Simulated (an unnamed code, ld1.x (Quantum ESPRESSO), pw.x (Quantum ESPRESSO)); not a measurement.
Sr (bcc): variants of one ultrasoft potential in the solid

ld1.x (Quantum ESPRESSO) 7.5 input, shortened:

```
&input
   title='Sr', zed=38., rel=1, dft='PBE', iswitch=3,
   config='[Kr] 4d0 5s2 5p0'
 /
 &inputp
   pseudotype=3, tm=.true., lloc=-1, rcloc=3.35,
   nlcc=.true., rcore=1.25,
   which_augfun='PSQ', rmatch_augfun_nc=.true.
 /
6
4S  1  0   2.00   0.00  1.75  2.15  0.0
5S  2  0   2.00   0.00  1.75  2.15  0.0
4P  2  1   6.00   0.00  2.10  2.60  0.0
5P  3  1   0.00   0.00  2.10  2.60  0.0
4D  3  2   0.00   0.00  3.60  4.30  0.0
4D  3  2   0.00   5.10  3.60  4.30  0.0
 &test
   configts(1)='4s2 4p6 4d0 5s2 5p0'
 /
```

Crystal test: bcc Sr in pw.x 7.5, no spin, 10³ k-points, Fermi–Dirac smearing 0.01 Ry, cutoffs set for each file from its atomic test. The reference is all-electron LAPW (unnamed code) with the same functional, mesh and smearing; V0 and B0 come from Birch–Murnaghan fits to the pressures at five volumes. Errors are pseudo minus all-electron; Δ is the rms difference of the E(V) curves that follow from these fits, minima aligned, over ±6 % about the mean V0. Mesh and smearing are coarse, so the numbers serve the comparison and aren't converged zero-temperature values; the lattice is a test structure that the element need not adopt.

All-electron: a0 = 4.780 Å (V0 = 54.61 Å³/atom), B0 = 11.4 GPa.

Base: The largest radius (4.30 bohr) exceeds half the bond length (3.91 bohr), so the spheres overlap, which is one possible source of error among others. This is a poor potential for the solid. Atomic configuration tests: test run stopped at test 4 of 7 (negative rho).

A dash in a converged row means that the minimum lies outside the volumes sampled.

| change | cutoffs (Ry) | pw.x | mean pressure error (GPa) |
| --- | --- | --- | --- |
| base | 40/320 | converged | +2.79 |
| waves 4d (bound): rcut 2.52, rcutus 2.68 bohr; 4d channel at 5.1 Ry: rcut 2.52, rcutus 2.68 bohr | 40/320 | converged | +1.02 |
| local potential all-electron potential smoothed inside 3.22 bohr (lloc = -1) | 40/320 | converged | +2.68 |
| local potential all-electron potential smoothed inside 2.20 bohr (lloc = -1) | 40/320 | failed (cdiaghg: S matrix not positive definite) | – |
| waves 4s (bound): rcut 1.75, rcutus 2.88 bohr; 5s (bound): rcut 1.75, rcutus 2.88 bohr | 40/320 | converged | +2.47 |

(1) Give the row for: wave 4d channel at 5.1 Ry: rcut 3.60, rcutus 4.30 bohr becomes 4d channel at 3.27 Ry: rcut 3.60, rcutus 4.30 bohr.

Results:

(1) pw.x: converged; mean pressure error (GPa): +1.02.

Run times: 6 of the runs behind this took 1.1 to 1.7 s of wall time each (median 1.6 s), on one thread of Arm Neoverse V1. The hosts were shared with other jobs.
